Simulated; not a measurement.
## Structure optimisation: zinc, dhcp

The calculation used DFT, r2SCAN, plane waves (500 eV) with PAW, scalar-relativistic. (PAW data from PBE, frozen cores regenerated.)

k-point mesh 13×13×4, Fermi-Dirac smearing 0.1 eV, no spin polarisation. Cell and atoms relax.

Starting structure:

```xyz
4
Lattice="2.7811 0.0000 0.0000 -1.3906 2.4085 0.0000 0.0000 0.0000 9.0831" Properties=species:S:1:pos:R:3 pbc="T T T"
Zn    0.0000    0.0000    0.0000
Zn    0.0000    0.0000    4.5416
Zn    0.0000    1.6057    2.2708
Zn    1.3906    0.8028    6.8123
```

Question: The pressure at the start is -4.9 GPa. By how much does the volume change?

Answer: From 15.21 to 14.43 Å³ per atom, -5.1 %. The final cell has a = 2.614 Å, c = 9.759 Å (c/a = 3.734).

Question: How much energy does the relaxation gain?

Answer: 42.8 meV per atom.

Path of the relaxation (the plane waves are chosen anew near the end, which can shift the energy a little):

| step | E − E(final) (meV/atom) | V (Å³/atom) | P (GPa) | max force (eV/Å) |
| --- | --- | --- | --- | --- |
| 0 | 42.78 | 15.211 | -4.92 | 0.000 |
| 1 | 25.84 | 14.396 | -0.96 | 0.000 |
| 2 | 20.66 | 14.095 | 0.94 | 0.000 |
| 3 | 11.14 | 14.052 | 1.38 | 0.000 |
| 4 | 3.79 | 14.099 | 1.49 | 0.000 |
| 5 | 0.07 | 14.404 | 0.18 | 0.000 |
| 6 | 0.06 | 14.432 | 0.00 | 0.000 |
| 7 | 0.00 | 14.432 | 0.00 | 0.000 |

Cost: the r2SCAN relaxation behind this (4 atoms in its input) took 2.4 min of wall time on one thread of Intel Xeon Platinum 8259CL (Skylake/Cascade Lake). Launch command: `dft run input.yaml --threads 1 --pin off --max-ram 3584MiB --backend cpu --events-out ev --progress --plain --runs-dir out`. The host was shared, and the program was a development build.
